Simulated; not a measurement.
The elements of this relaxed trial crystal are hidden behind letters.

```
lattice vectors (Å)
   4.2724    0.0000    0.0000
   0.0000    4.2724    0.0000
   0.0000    0.0000    4.2724
fractional positions
X 0.5000 0.5000 0.5000
Z 0.0000 0.0000 0.5000
Z 0.5000 0.0000 0.0000
Z 0.0000 0.5000 0.0000
Q 0.5000 0.5000 0.0000
Q 0.0000 0.5000 0.5000
Q 0.5000 0.0000 0.5000
Q 0.0000 0.0000 0.0000
```

All numbers below come from DFT PBE, scalar-relativistic, plane waves, PAW. Cutoff 420 eV, Γ-centred 10×10×10 mesh (8-atom cell), Gaussian smearing of 0.10 eV, no spin polarisation.

```
Space group                                 : Pm-3m (No. 221)
Conventional cell                           : a = 4.272 Å
Volume per atom                             : 9.75 Å³
Density                                     : 6.72 g/cm³
Energy over the elements                    : −0.98 eV/atom
Gap on the 10×10×10 mesh of the 8-atom cell : 0 eV (a metal)
```

Energies are uncorrected and count from the elements' standard states at the same level.

**Question.** X is a d-block element of period 6, Z is a p-block element of period 3 and Q is a p-block element of period 2. Which elements are they?

**Answer.** X = Hf, Z = Al, Q = N, so the formula is HfAl3N4. Density times volume gives a mean mass of 6.72 × 9.75/1.6605 = 39.5 u per atom, and this set has 39.4 u. Hf is surrounded by 6 N at 2.14 Å and 12 Al at 3.02 Å; Al is surrounded by 6 N at 2.14 Å, 4 Hf at 3.02 Å and 8 Al at 3.02 Å; N on a site of symmetry 4/mmm is surrounded by 2 Hf at 2.14 Å and 4 Al at 2.14 Å; 1 more site not described. Other sets within the hints have nearly the same mass, so mass alone doesn't settle it; this one was computed.

Spin–orbit coupling, which can matter for Hf, is left out. Symmetry constrained the relaxation, so the result can be a saddle point. Another cell of HfAl3N4 relaxed alike, in P-4m2, lies 197 meV/atom lower, so this cell isn't the stable form at this level.

Wall times with 8 atoms in the input, where recorded: PBE single point, 2.9 s; PBE cell relaxation (3 runs), 23 s to 1.8 min each. They ran on one thread of Intel Xeon Platinum 8259CL (Skylake/Cascade Lake). Launch command: `dft run input.yaml --threads 1 --pin off --max-ram 2560MiB --backend cpu --events-out ev --progress --plain --runs-dir out`. Each time covers all that its run computed. The hosts were shared, and the program was a development build.
